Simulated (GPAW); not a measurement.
Crystal: CuO.

```xyz
4
Lattice="3.1795 0.0000 0.0000 -1.5898 2.7536 0.0000 0.0000 0.0000 4.4315" Properties=species:S:1:pos:R:3 pbc="T T T"
Cu    0.0000    0.0000    0.0000
Cu    0.0000    0.0000    2.2157
O     0.0000    1.8357    1.1079
O     1.5898    0.9179    3.3236
```

Measurements of this composition are mostly on another form, of space group No. 15.

Base run:

- Program: GPAW 26.7.0
- Functional: PBEsol
- Potentials or basis: PAW data sets generated in the run's folder for this functional
- Cutoff: 800 eV
- Basis: pw
- k mesh: 7 × 7 × 5
- Occupations: fermi-dirac, width 0.05 eV
- Spin: no spin polarisation
- Hubbard terms: Cu d U = 4 eV

Its results: pressure -2.8 GPa.

Task: The run is repeated on the same cell with these changes: hubbard terms from Cu d U = 4 eV to Cu d U = 8 eV. What comes out?

Result: Pressure -4.3 GPa.

Caveats: with this Cu data set, volumes or pressures lay over 1.5 % or 2 GPa off other programs in two to four cells of ten; the run has no spin polarisation; U without spin polarisation on a metal has little footing.

Cost: of two timed runs behind this (PBEsol+U band structure; inputs of 4 atoms), the shorter needed 2.3 min of wall time and the longer 2.4 min, on one thread of Arm Neoverse V1. The hosts were shared with other jobs.
